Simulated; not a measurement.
# ZnNi3C (element-swapped structure): how the settings move a relaxation

Question: which choices in the input matter for ZnNi3C (element-swapped structure)?

Computed with an electronic-structure code (reference: DFT r2SCAN, plane waves, PAW, scalar-relativistic, no spin polarisation, unless a step's input says otherwise).

### Step 1. The structure to begin with

The structure is cubic, space group Pm-3m (No. 221). Conventional cell: a = 3.765 Å, b = 3.765 Å, c = 3.765 Å, α = 90.00°, β = 90.00°, γ = 90.00°. Around Zn (site symmetry m-3m) lie 12 Ni at 2.66 Å. Around C (site symmetry m-3m) lie 6 Ni at 1.88 Å. Ni (site symmetry 4/mmm) has 2 C at 1.88 Å as nearest neighbours.

Structure file:

```
CELL_PARAMETERS angstrom
3.76501 0.00000 0.00000
0.00000 3.76501 0.00000
0.00000 0.00000 3.76501
ATOMIC_POSITIONS crystal
Zn 0.00000 0.00000 0.00000
C 0.50000 0.50000 0.50000
Ni 0.00000 0.50000 0.50000
Ni 0.50000 0.00000 0.50000
Ni 0.50000 0.50000 0.00000
```

### Step 2. Baseline

input.yaml

```yaml
crystal:
  lattice:
    - [3.765009, 0.0, 0.0]
    - [0.0, 3.765009, 0.0]
    - [0.0, 0.0, 3.765009]
  atoms:
    - { symbol: Zn, position: [0.0, 0.0, 0.0] }
    - { symbol: C, position: [0.5, 0.5, 0.5] }
    - { symbol: Ni, position: [0.0, 0.5, 0.5] }
    - { symbol: Ni, position: [0.5, 0.0, 0.5] }
    - { symbol: Ni, position: [0.5, 0.5, 0.0] }
  symmetry: { tolerance: 0.0003 }
kpoints:
  mp_grid: { grid: [5, 5, 5], shift: [0, 0, 0] }
magnetization:
  spin_polarized: false
scf:
  occupations: { method: methfessel_paxton, width: 0.1876 }
hamiltonian:
  pseudopotentials: { kind: paw }
  xc: r2scan
basis:
  ecutwfc: 500
output:
  forces: true
  stress: true
  eigenvalues: true
  write_density: true
  write_potential: true
  elf: true
  volumetric_format: npy
relax:
  max_steps: 40
  cell: {}
```

The run is started by

```sh
$ dft run input.yaml --threads 1 --pin off --max-ram 2560MiB --backend cpu --events-out ev --progress --plain --runs-dir out
```

Output, shortened:

```text
Warning: RAYON_NUM_THREADS=1 ignored (pool sized by the plan → 1); use --threads N
[...]
Pseudopotentials: kind: paw
Pseudopotential: Zn, paw, valence charge 12, recommended cutoff 500 eV (meta_gga), Zn.paw
Pseudopotential: C, paw, valence charge 4, recommended cutoff 500 eV (meta_gga), C.paw
Pseudopotential: Ni, paw, valence charge 18, recommended cutoff 500 eV (meta_gga), Ni.paw
Functional definition: r2SCAN
[...]
Crystal: 5 atoms, lattice volume = 53.370 Å³
Basis set: ecut = 500 eV, 1357 PW (Γ), exchange–correlation on 120×120×120 points (64 copies of the dense FFT grid, shifted against one another)
Bands: 42, of which v1, the nominal top of the filled ones, is band 35 counted from 1 (34 counted from 0)
Symmetry: 48 space group operations
Space group: Pm-3m (ITA 221), of the structure as read, at distance tolerance 1.1e-3 Å
k-points: 10 of 125
[...]
SCF iter   1: F=—  HF=-21113.243794 eV  |F-HF|=—  |Δ(HF+E_count)|=         —  Δρ=2.82e-2  dr2=2.72e-1  dr2_τ=2.02e-1  ethr=1.77e-3  ⟨swp⟩=5.8  Hψ=1590  notcnv=0
[...]
relax step   1: F+E_penalty+E_count = -21113.39526426 eV  Δ(F+E_penalty+E_count) = +0.000e0 eV  max|allowed force component| = 5.661e-29 eV/Å  Δτ_max = 0.0000 Å  P = -5.374 GPa  Ω = 53.370 Å³  (10 SCF iters, dr2 threshold 1.00e-7 eV, accepted)
[...]
Free energy (F): -21113.419524 eV
[...]
E sigma→0 (E₀):  -21113.415230 eV
Entropy (-TS):   -0.017176 eV (-3.435 meV/atom)
Fermi energy:    15.943833 eV
[...]
--- Forces (eV/Å), atoms counted from 1 ---
  atom   1  Zn     0.00000000     0.00000000    -0.00000000
  atom   2  C     -0.00000000     0.00000000    -0.00000000
  atom   3  Ni     0.00000000     0.00000000     0.00000000
  atom   4  Ni     0.00000000     0.00000000     0.00000000
  atom   5  Ni    -0.00000000    -0.00000000    -0.00000000
[...]
--- Stress (GPa, compression-positive) ---
       -0.028970       0.000000      -0.000000
        0.000000      -0.028970       0.000000
       -0.000000       0.000000      -0.028970
  P = ⅓ Tr σ = -0.0290 GPa (-0.290 kbar)
--- Band table (eV; the first three rows and the last of 10) ---
[...]
--- Relaxed structure (4 steps of the walk, 4 accepted, 1 SCFs on fresh bases) ---
  F+E_penalty+E_count = -21113.41952388 eV   max|allowed force component| = 1.209e-29 eV/Å   (the final SCF, on the basis selected at the relaxed cell)
  cell:  # Å, volume = 51.9630 Å³
    - [3.731626047490853, -2.4876595115001798e-34, 1.3040150665121908e-34]
    - [-1.8456828633711009e-34, 3.731626047490853, 0.0]
    - [1.3040150665121908e-34, 0.0, 3.731626047490853]
  atoms:
    - { symbol: Zn, position: [-8.259141981729525e-37, 8.525565917285365e-37, 3.4635111536538995e-37] }
    - { symbol: C, position: [0.5, 0.5, 0.5] }
    - { symbol: Ni, position: [1.8383251508013513e-36, 0.5, 0.5] }
    - { symbol: Ni, position: [0.5, -1.1456229201211688e-36, 0.5] }
    - { symbol: Ni, position: [0.5, 0.5, -5.32847869797349e-38] }
```

It took 15 s on 1 thread of Intel Xeon 6975P-C (Granite Rapids), shared host; peak memory 0.63 GiB.

### Step 3. Changing settings: n_extra_bands 4, mixing.algorithm anderson, mixing.beta 0.5, mixing.ndim 4

input.yaml, as its differences from that of step 2:

```diff
@@ -18,2 +18,4 @@
   occupations: { method: methfessel_paxton, width: 0.1876 }
+  n_extra_bands: 4
+  mixing: { algorithm: anderson, beta: 0.5, ndim: 4 }
 hamiltonian:
```

The run is started by

```sh
$ dft run input.yaml --threads 1 --pin off --max-ram 2560MiB --backend cpu --events-out ev --progress --plain --runs-dir out
```

Output, shortened:

```text
Warning: RAYON_NUM_THREADS=1 ignored (pool sized by the plan → 1); use --threads N
scf.n_extra_bands = 4 over 35 filled bands (N_el = 70.0): the run solves 39 bands
[...]
[... 5 set-up lines as earlier in the session ...]
[...]
Crystal: 5 atoms, lattice volume = 53.370 Å³
Basis set: ecut = 500 eV, 1357 PW (Γ), exchange–correlation on 120×120×120 points (64 copies of the dense FFT grid, shifted against one another)
Bands: 39, of which v1, the nominal top of the filled ones, is band 35 counted from 1 (34 counted from 0)
[... 2 set-up lines as earlier in the session ...]
[...]
       -0.028959      -0.000000      -0.000000
       -0.000000      -0.028959       0.000000
       -0.000000       0.000000      -0.028959
  P = ⅓ Tr σ = -0.0290 GPa (-0.290 kbar)
--- Band table (eV; the first three rows and the last of 10) ---
[...]
--- Relaxed structure (4 steps of the walk, 4 accepted, 1 SCFs on fresh bases) ---
  F+E_penalty+E_count = -21113.41952388 eV   max|allowed force component| = 1.542e-29 eV/Å   (the final SCF, on the basis selected at the relaxed cell)
  cell:  # Å, volume = 51.9630 Å³
    - [3.7316260514827966, 3.8368135610839456e-34, -1.6450651608307639e-34]
    - [5.120766857342103e-34, 3.7316260514827966, -6.419766481290786e-35]
    - [-2.929018457088921e-34, -6.419766481290786e-35, 3.7316260514827966]
  atoms:
    - { symbol: Zn, position: [-4.262782955979683e-37, 7.726294111820683e-37, 2.1313914789821052e-37] }
    - { symbol: C, position: [0.5, 0.5, 0.5] }
    - { symbol: Ni, position: [1.705113183249412e-36, 0.5, 0.5] }
    - { symbol: Ni, position: [0.5, -1.0923381330709625e-36, 0.5] }
    - { symbol: Ni, position: [0.5, 0.5, -5.328478697430919e-38] }
```

Run time: 13 s. Hardware: 1 thread of Intel Xeon 6975P-C (Granite Rapids), shared host; peak memory 0.61 GiB.

The changed band count and mixing doesn't alter the result here (within 0.5 meV/atom). Cost: 41 SCF cycles against 39.

### Step 4. Changed: mp_grid.shift [0.5, 0.5, 0.5], lower_state_search off

input.yaml, as its differences from that of step 2:

```diff
@@ -13,3 +13,3 @@
 kpoints:
-  mp_grid: { grid: [5, 5, 5], shift: [0, 0, 0] }
+  mp_grid: { grid: [5, 5, 5], shift: [0.5, 0.5, 0.5] }
 magnetization:
@@ -18,2 +18,3 @@
   occupations: { method: methfessel_paxton, width: 0.1876 }
+  lower_state_search: "off"
 hamiltonian:
@@ -27,6 +28,2 @@
   eigenvalues: true
-  write_density: true
-  write_potential: true
-  elf: true
-  volumetric_format: npy
 relax:
```

The run is started by

```sh
$ dft run input.yaml --threads 1 --pin off --max-ram 2560MiB --backend cpu --events-out ev --progress --plain --runs-dir out
```

Output, shortened:

```text
Warning: RAYON_NUM_THREADS=1 ignored (pool sized by the plan → 1); use --threads N
[...]
[... 5 set-up lines as earlier in the session ...]
[...]
Crystal: 5 atoms, lattice volume = 53.370 Å³
Basis set: ecut = 500 eV, 1357 PW (Γ), exchange–correlation on 120×120×120 points (64 copies of the dense FFT grid, shifted against one another)
Bands: 42, of which v1, the nominal top of the filled ones, is band 35 counted from 1 (34 counted from 0)
[... 2 set-up lines as earlier in the session ...]
k-points: 10 of 125
[...]
--- Stress (GPa, compression-positive) ---
       -0.028170       0.000000       0.000000
        0.000000      -0.028170       0.000000
        0.000000       0.000000      -0.028170
  P = ⅓ Tr σ = -0.0282 GPa (-0.282 kbar)
--- Band table (eV; the first three rows and the last of 10) ---
[...]
--- Relaxed structure (4 steps of the walk, 4 accepted, 1 SCFs on fresh bases) ---
  F+E_penalty+E_count = -21113.46569736 eV   max|allowed force component| = 1.392e-29 eV/Å   (the final SCF, on the basis selected at the relaxed cell)
  cell:  # Å, volume = 51.9564 Å³
    - [3.7314677641360277, -5.135813185032629e-34, -6.620384183831123e-35]
    - [-6.419766481290786e-34, 3.7314677641360277, 9.62964972193618e-35]
    - [-6.620384183831123e-35, 0.0, 3.7314677641360277]
  atoms:
    - { symbol: Zn, position: [-1.864967543710256e-37, 5.594902632988809e-37, 2.1313914791352463e-37] }
    - { symbol: C, position: [0.5, 0.5, 0.5] }
    - { symbol: Ni, position: [1.9448947247545187e-36, 0.5, 0.5] }
    - { symbol: Ni, position: [0.5, -1.0390533461039406e-36, 0.5] }
    - { symbol: Ni, position: [0.5, 0.5, -5.328478697935136e-38] }
```

It took 13 s on 1 thread of Intel Xeon 6975P-C (Granite Rapids), shared host; peak memory 0.62 GiB.

Changing the k-point mesh and search for lower states moves the energy by -9.2 meV/atom.

### Step 5. Changed: mixing.algorithm broyden, mixing.beta 0.9, n_extra_bands 1

input.yaml, as its differences from that of step 2:

```diff
@@ -18,2 +18,4 @@
   occupations: { method: methfessel_paxton, width: 0.1876 }
+  mixing: { algorithm: broyden, beta: 0.9 }
+  n_extra_bands: 1
 hamiltonian:
@@ -27,6 +29,2 @@
   eigenvalues: true
-  write_density: true
-  write_potential: true
-  elf: true
-  volumetric_format: npy
 relax:
```

The run is started by

```sh
$ dft run input.yaml --threads 1 --pin off --max-ram 2560MiB --backend cpu --events-out ev --progress --plain --runs-dir out
```

Output, shortened:

```text
Warning: RAYON_NUM_THREADS=1 ignored (pool sized by the plan → 1); use --threads N
scf.n_extra_bands = 1 over 35 filled bands (N_el = 70.0): the run solves 36 bands
[...]
[... 5 set-up lines as earlier in the session ...]
[...]
Crystal: 5 atoms, lattice volume = 53.370 Å³
Basis set: ecut = 500 eV, 1357 PW (Γ), exchange–correlation on 120×120×120 points (64 copies of the dense FFT grid, shifted against one another)
Bands: 36, of which v1, the nominal top of the filled ones, is band 35 counted from 1 (34 counted from 0)
[... 2 set-up lines as earlier in the session ...]
[...]
       -0.028933      -0.000000       0.000000
       -0.000000      -0.028933       0.000000
        0.000000       0.000000      -0.028933
  P = ⅓ Tr σ = -0.0289 GPa (-0.289 kbar)
--- Band table (eV; the first three rows and the last of 10) ---
[...]
--- Relaxed structure (4 steps of the walk, 4 accepted, 1 SCFs on fresh bases) ---
  F+E_penalty+E_count = -21113.41952389 eV   max|allowed force component| = 3.365e-29 eV/Å   (the final SCF, on the basis selected at the relaxed cell)
  cell:  # Å, volume = 51.9630 Å³
    - [3.731625806248135, 2.0061770254033704e-34, 4.012354050806741e-36]
    - [-1.8456828633711009e-34, 3.731625806248135, 6.419766481290787e-35]
    - [1.3240768367662246e-34, 6.419766481290787e-35, 3.731625806248135]
  atoms:
    - { symbol: Zn, position: [-3.809862269018634e-36, 1.625186002844987e-36, 2.131391479174016e-37] }
    - { symbol: C, position: [0.5, 0.5, 0.5] }
    - { symbol: Ni, position: [2.5843121685090122e-36, 0.5, 0.5] }
    - { symbol: Ni, position: [0.5, -1.3054772808952287e-36, 0.5] }
    - { symbol: Ni, position: [0.5, 0.5, -5.328478697935002e-38] }
```

Run time: 14 s. Hardware: 1 thread of Intel Xeon 6975P-C (Granite Rapids), shared host; peak memory 0.62 GiB.

Same state: the changed mixing and band count leaves the energy within 0.5 meV/atom.

### Step 6. The same system, input altered

input.yaml, as its differences from that of step 2:

```diff
@@ -13,3 +13,3 @@
 kpoints:
-  mp_grid: { grid: [5, 5, 5], shift: [0, 0, 0] }
+  mp_grid: { grid: [5, 4, 6], shift: [0, 0, 0] }
 magnetization:
@@ -18,2 +18,3 @@
   occupations: { method: methfessel_paxton, width: 0.1876 }
+  max_iter: 100
 hamiltonian:
@@ -27,6 +28,2 @@
   eigenvalues: true
-  write_density: true
-  write_potential: true
-  elf: true
-  volumetric_format: npy
 relax:
```

The run is started by

```sh
$ dft run input.yaml --threads 1 --pin off --max-ram 2560MiB --backend cpu --events-out ev --progress --plain --runs-dir out
```

Output, shortened:

```text
Warning: crystal.symmetry: narrowed to the stabiliser of the k-point mesh — unitary ops 48 → 8; excluded 40 operations that carry a point of the 5×4×6 mesh (shift [0, 0, 0]) off the mesh (the run samples exactly the mesh kpoints.mp_grid names, as under crystal.symmetry.detect: false, and [...]
Warning: RAYON_NUM_THREADS=1 ignored (pool sized by the plan → 1); use --threads N
[...]
[... 5 set-up lines as earlier in the session ...]
[...]
Crystal: 5 atoms, lattice volume = 53.370 Å³
Basis set: ecut = 500 eV, 1357 PW (Γ), exchange–correlation on 120×120×120 points (64 copies of the dense FFT grid, shifted against one another)
Bands: 42, of which v1, the nominal top of the filled ones, is band 35 counted from 1 (34 counted from 0)
Symmetry: 8 space group operations
[...]
  atom   2  C     -0.00000000     0.00000000     0.00000000
  atom   3  Ni    -0.00000000     0.00000000     0.00000000
  atom   4  Ni    -0.00000000     0.00000000     0.00000000
  atom   5  Ni     0.00000000     0.00000000    -0.00000000
[...]
--- Stress (GPa, compression-positive) ---
       -0.032215       0.000000       0.000000
        0.000000      -0.031194       0.000000
        0.000000       0.000000      -0.029557
  P = ⅓ Tr σ = -0.0310 GPa (-0.310 kbar)
--- Band table (eV; the first three rows and the last of 36) ---
[...]
--- Relaxed structure (4 steps of the walk, 4 accepted, 1 SCFs on fresh bases) ---
  F+E_penalty+E_count = -21113.44239235 eV   max|allowed force component| = 3.010e-28 eV/Å   (the final SCF, on the basis selected at the relaxed cell)
  cell:  # Å, volume = 51.9906 Å³
    - [3.7260686124636178, 0.0, 0.0]
    - [0.0, 3.7370636066927134, 0.0]
    - [0.0, 0.0, 3.7337369592710217]
  atoms:
    - { symbol: Zn, position: [1.2788348875044096e-36, 0.0, 0.0] }
    - { symbol: C, position: [0.5, 0.5, 0.5000000000000001] }
    - { symbol: Ni, position: [-5.1153395500176384e-36, 0.5, 0.5000000000000001] }
    - { symbol: Ni, position: [0.5, 0.0, 0.5000000000000001] }
    - { symbol: Ni, position: [0.5, 0.5, 0.0] }
```

It took 40 s on 1 thread of Intel Xeon 6975P-C (Granite Rapids), shared host; peak memory 0.67 GiB.

### Step 7. Checking the result

The run converged and reported no error, with warnings (symmetry narrowed by mesh). Its log warns: «crystal.symmetry: narrowed to the stabiliser of the k-point mesh — unitary ops 48 → 8; excluded 40 operations that carry a point of the 5×4×6 mesh (shift [0, 0 ...»

The suspect setting: kpoints.mp_grid.grid is [5, 4, 6]. The mesh has lower symmetry than the crystal, so equivalent directions are sampled differently.

The way back: set kpoints.mp_grid.grid to [5, 5, 5].

Changing the k-point mesh moves the energy by -4.6 meV/atom. Sampling errors of the energy have no fixed sign. The relaxations can also end on different shapes, since the mesh sets the symmetry kept.

### Step 8. Side by side

```tsv
run	ending	energy change	pressure (GPa)	gap (eV)	force (eV/Å)	cycles	time
reference	converged	0	0.0	0.00	0.00	39	15 s
1: n_extra_bands 4, mixing.algorithm anderson, mixing.beta 0.5, mixing.ndim 4	converged	0.0 meV/atom	0.0	0.00	0.00	41	13 s
2: mp_grid.shift [0.5, 0.5, 0.5], lower_state_search off	converged	-9.2 meV/atom	0.0	0.00	0.00	37	13 s
3: mixing.algorithm broyden, mixing.beta 0.9, n_extra_bands 1	converged	0.0 meV/atom	0.0	0.00	0.00	43	14 s
4: mp_grid.grid [5, 4, 6]	converged	-4.6 meV/atom	0.0	0.00	0.00	52	40 s
```

Times don't compare one to one where runs were asked for different outputs or read a saved state (see the inputs); cycles may leave out searches for a lower state.

What this shows: Of the converged runs whose energies compare with the reference's, «mp_grid.shift [0.5, 0.5, 0.5], lower_state_search off» moves the energy most (-9.2 meV/atom). The reference leaves spin out although Ni can carry a moment, so its state need not be the lowest.

Caveats on the reference run: its mesh is coarse for a cell with so small a gap or none.
